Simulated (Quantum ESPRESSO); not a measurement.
Ni2C, a slab with vacuum:

```xyz
6
Lattice="2.4920 0.0000 0.0000 -1.2460 2.1581 0.0000 0.0000 0.0000 22.9020" Properties=species:S:1:pos:R:3 pbc="T T T"
Ni    0.0000    0.0000    6.5000
Ni    0.0000    1.4388    8.5340
Ni    1.2460    0.7194   10.5680
Ni    0.0000    0.0000   12.6020
C     0.0000    0.0000   16.4020
C     0.0000    1.4388   16.4020
```

The cell was built by a generator and needn't be a form met in nature.

Base run:

| Property | Result |
| --- | --- |
| Program | Quantum ESPRESSO 7.5 |
| Functional | rev-vdW-DF2 |
| Potentials or basis | SSSP 1.3 efficiency PBE |
| Cutoff | 748 eV |
| Density cutoff | 5987 eV |
| k mesh | 10 × 10 × 1 |
| Occupations | cold, width 0.15 eV |
| Spin | collinear spin, ferromagnetic start |
| Starting moments | [1.0, 1.0, 1.0, 1.0, 0.0, 0.0] μB |

Its results: band gap on the k mesh none (metal or under the smearing width); net moment 2.89 μB per cell; site moments Ni +0.76, +0.77; C -0.00, +0.00 μB; largest force 0.369 eV/Å.

Q: The run is repeated on the same cell with these changes: functional from rev-vdW-DF2 to LDA; potentials or basis from SSSP 1.3 efficiency PBE to PseudoDojo 0.4.1 SR LDA standard; cutoff from 748 eV to 1333 eV; density cutoff from 5987 eV to 5333 eV. What comes out?

A: Band gap on the k mesh none (metal or under the smearing width); net moment 2.70 μB per cell; site moments Ni +0.70, +0.72; C -0.00, +0.00 μB; largest force 0.776 eV/Å.

Caveats: the potentials were made for another functional, which shifts forces and pressure (some runs).

Not every run made on this cell is shown here.

Wall-clock times with 6 atoms in the input: LDA single point, 7.6 min; rev-vdW-DF2 single point, 9.5 min. They ran on one thread of Intel Xeon 6975P-C (Granite Rapids). Launch command: `OMP_NUM_THREADS=1 pw.x -in pw.in > pw.out`. This isn't a like-for-like benchmark. The hosts were shared with other jobs.
